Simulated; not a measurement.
**Mg7Te under compression: one row to predict**

The structure comes from a generated guess, relaxed at this level; another structure or a mixture of phases may lie lower.

The calculation used DFT PBE, scalar-relativistic, plane waves, PAW. Settings of the last relaxation (8-atom cell): 420 eV, 6×6×6 k points, Gaussian smearing of 0.10 eV, no spin polarisation.

```cif
data_structure
_symmetry_space_group_name_H-M 'Fm-3m'
_symmetry_Int_Tables_number 225
_cell_length_a 9.1037
_cell_length_b 9.1037
_cell_length_c 9.1037
_cell_angle_alpha 90.000
_cell_angle_beta 90.000
_cell_angle_gamma 90.000
_cell_volume 754.49
loop_
_atom_site_label
_atom_site_type_symbol
_atom_site_symmetry_multiplicity
_atom_site_Wyckoff_symbol
_atom_site_fract_x
_atom_site_fract_y
_atom_site_fract_z
_atom_site_occupancy
Mg1 Mg 24 d 0.25000 0.00000 0.75000 1
Mg2 Mg 4 a 0.00000 0.00000 0.00000 1
Te1 Te 4 b 0.50000 0.00000 0.00000 1
```

The cell was set to several volumes, with shape and atoms relaxed at each where symmetry leaves them free. Pressure is positive in compression, and energies count from the lowest row. No row has a gap on its mesh.

| row | V (Å³/atom) | P (GPa) | ΔE (meV/atom) |
| --- | --- | --- | --- |
| 1 | 20.748 | 6.20 | 49.1 |
| 2 | 21.456 | 4.28 | 26.1 |
| 3 | 22.163 | ? | ? |
| 4 | 22.870 | 1.21 | 2.6 |
| 5 | 23.578 | 0.00 | 0.0 |
| 6 | 24.285 | -1.03 | 2.4 |
| 7 | 24.992 | -1.93 | 9.0 |
| 8 | 25.936 | -2.92 | 23.3 |

Question: Find B = −V·ΔP/ΔV from rows 4 and 6 and from rows 1 and 2, and from the two its slope B′ and its value B0 at zero pressure.

Answer: Rows 4 and 6 give −(22.870 + 24.285)/2 × (-1.03 − (1.21))/(24.285 − 22.870) = 37.3 GPa at a mean pressure of 0.09 GPa. Rows 1 and 2 give −(20.748 + 21.456)/2 × (4.28 − (6.20))/(21.456 − 20.748) = 57.2 GPa at a mean pressure of 5.24 GPa. So B′ = (57.2 − 37.3)/(5.24 − (0.09)) = 3.86 and B0 = 37.3 − 3.86 × (0.09) = 37.0 GPa. A third-order Birch–Murnaghan fit to all the energies gives B0 = 37.3 GPa and B′ = 4.1.

Question: Estimate the pressure and energy of row 3.

Answer: From row 5, V0 = 23.578 × (1 + (0.00)/37.0) = 23.578 Å³/atom. Murnaghan's form P = (B0/B′)·[(V0/V)^B′ − 1] gives (37.0/3.86) × [(23.578/22.163)^3.86 − 1] = 2.59 GPa; the computed pressure is 2.63 GPa, so the estimate is off by -0.04 GPa. The work of compression from row 4, with the mean of the two pressures, gives ΔE = 2.6 + (2.59 + 1.21)/2 × (22.870 − 22.163)/160.2 × 1000 = 11.0 meV/atom (1 eV/Å³ = 160.2 GPa); the computed value is 11.0 meV/atom.

Spin–orbit coupling, which can matter for Te, is left out. All volumes keep the k mesh of the relaxed cell. A later test with randomly moved atoms came back to the same energy, though modes that don't fit the test's cell weren't probed.

Wall times with 8 atoms in the input, where recorded: PBE single point (7 runs), 3.4 to 4.7 s each; PBE cell relaxation (2 runs), 13 to 14 s each. They ran on one thread of Intel Xeon 6975P-C (Granite Rapids). Launch command: `dft run input.yaml --threads 1 --pin off --max-ram 2560MiB --backend cpu --events-out ev --progress --plain --runs-dir out`. The times give a sense of scale, and aren't a controlled comparison. The hosts were shared with other jobs. The program was a development build.
